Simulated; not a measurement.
# Is this SmH₃ structure a true minimum?

The cell was found from a structure generator's guess, not taken from experiment.

Theory: DFT PBE, scalar-relativistic, plane waves, PAW, and for the lanthanide a 4f-in-core norm-conserving potential. Cutoff 690 eV; k points 12×12×12 on the computed 4-atom cell (Γ-centred); Gaussian smearing, width 0.01 eV; no spin polarisation.

The cell below (4 atoms, space group Fmm2 (No. 42)) is relaxed within its symmetry.

```
Sm H
1.0
     0.00000    3.22404    3.24476
     1.93993    0.00000    3.24476
     1.93993    3.22404    0.00000
Sm H
1 3
Direct
  0.30187 0.30187 0.69813
  0.76664 0.09258 0.90742
  0.09258 0.76664 0.23336
  0.62853 0.62853 0.37147
```

For the test a repeat of it with 8 atoms (edges 3.76, 3.78, 6.00 Å) was strained at random (σ = 1.5 % a component), the atoms were moved at random (σ = 0.05 Å), and all was relaxed again on a coarse 6×6×4 mesh (in the run’s order of axes) with 0.20 eV smearing, with no symmetry imposed.

Q: Does it come back?

A: It doesn't return. The energy falls by 46 meV/atom on that mesh, the volume changes by -6.2 %, and the end has space group Imm2 (No. 44) at a loose tolerance. Relaxed again on a 12×12×14 mesh with 0.10 eV smearing, the new structure lies 46 meV/atom below the first (mesh in the axes of the run's cell; the cell below is made exact in the group named). Space group Imm2 (No. 44), orthorhombic, a = 3.782 Å, b = 5.193 Å, c = 3.872 Å. Sm has 6 H at 2.22–2.30 Å, 4 H at 2.44–2.47 Å and 2 H at 2.62 Å; H on a site of symmetry mm2 is surrounded by 2 H at 2.16 Å, 4 H at 2.30 Å, 2 Sm at 2.47 Å, 2 H at 2.51 Å and 2 Sm at 2.62 Å; around H on a site of symmetry m lie 1 H at 2.16 Å, 3 Sm at 2.22–2.30 Å, 2 H at 2.30 Å, 1 Sm at 2.44 Å and 7 H at 2.51–2.71 Å.

```
Sm H
1.0
    -1.89106    2.59638    1.93600
     1.89106   -2.59638    1.93600
     1.89106    2.59638   -1.93600
Sm H
1 3
Direct
  0.26159 0.76159 0.50000
  0.85216 0.85216 0.00000
  0.54799 0.29709 0.25089
  0.04620 0.29709 0.74911
```

The lanthanide is trivalent by construction, without f bands, f moments or other valences.

Wall times, where recorded: PBE single point (8 atoms), 14 s; PBE cell relaxation (3 runs, 4 to 8 atoms), 1.7 to 3.4 min each. They ran on one thread of Intel Xeon Platinum 8488C (Sapphire Rapids). Launch command: `dft run input.yaml --threads 1 --pin off --max-ram 2816MiB --backend cpu --events-out ev --progress --plain --runs-dir out`. This isn't a like-for-like benchmark. The hosts were shared, so the times are rough. The program was a development build.
